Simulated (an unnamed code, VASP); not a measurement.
# One calculation of Si, two programs

File INCAR:

```
SYSTEM = Si
PREC = Accurate
ENCUT = 600
EDIFF = 1E-7
ISMEAR = -1
SIGMA = 0.03
LREAL = .False.
LASPH = .True.
NELM = 100
ALGO = Normal
ISIF = 3
LWAVE = .False.
LCHARG = .False.
GGA = PE
IBRION = 2
NSW = 100
EDIFFG = -0.005
```

KPOINTS

```
regular mesh
0
Gamma
  14 14 14
  0 0 0
```

POSCAR

```
Si
1.0
    2.3912123260      0.0000000000      0.0000000000
    0.0000000000      2.3912123260      0.0000000000
    0.0000000000      0.0000000000      2.3912123260
Si
1
Direct
    0.0000000000      0.0000000000      0.0000000000
```

Input for the unnamed code:

```yaml
crystal:
  lattice:
    - [2.391212326, 0.0, 0.0]
    - [0.0, 2.391212326, 0.0]
    - [0.0, 0.0, 2.391212326]
  atoms:
    - { symbol: Si, position: [0.0, 0.0, 0.0] }
kpoints:
  mp_grid: { grid: [14, 14, 14] }
scf:
  occupations: { method: fermi_dirac, width: 0.03 }
hamiltonian:
  xc: pbe
  pseudopotentials: { kind: paw, paw: { folder: soft_1 } }
output:
  forces: true
  stress: true
relax:
  f_tol: 0.005
  max_steps: 80
  cell: {}
```

Alike in both runs: task relaxation of cell and atoms; functional PBE; k mesh 14 × 14 × 14; occupations fermi-dirac, width 0.03 eV; no spin polarisation.

|  | VASP | unnamed code |
| --- | --- | --- |
| version | VASP 6.6.1 | unnamed code |
| potentials or method | VASP PAW PBE potentials, release 64 (Si) | PAW with the unnamed code's earlier generated frozen-core files (soft_1), scalar-relativistic |
| plane-wave cutoff (eV) | 600 | 420 |
| valence electrons in the cell | 4 | 4 |

The unnamed code gave:

```
relaxed volume (Å³/atom)                                     : 16.24
relaxed cell length with the largest relative difference (Å) : 2.532
energy change over the relaxation (meV/atom)                 : -177
```

Q: Which values does VASP return?

A: Relaxed volume (Å³/atom): 16.24; relaxed cell length with the largest relative difference (Å): 2.532; energy change over the relaxation (meV/atom): -176.

Caveats: the volume moved by over 15 % (VASP).

How long it took:

|  | unnamed code | VASP |
| --- | --- | --- |
| wall time | 3 s | not given |
| run on | 1 thread | 1 core |
| processor | Arm Neoverse V2 | Intel Xeon 6975P-C (Granite Rapids) |
| launch command | `dft run input.yaml --threads 1 --pin off --max-ram 2048MiB --backend cpu --events-out ev --progress --plain --runs-dir out` | `mpirun -np 1 vasp_std > vasp.out` |

Each run was timed once on a shared host, so it is rough. The unnamed code's time covers its whole relaxation, of 5 steps. The unnamed code was a development build. These times show the scale of the cost.
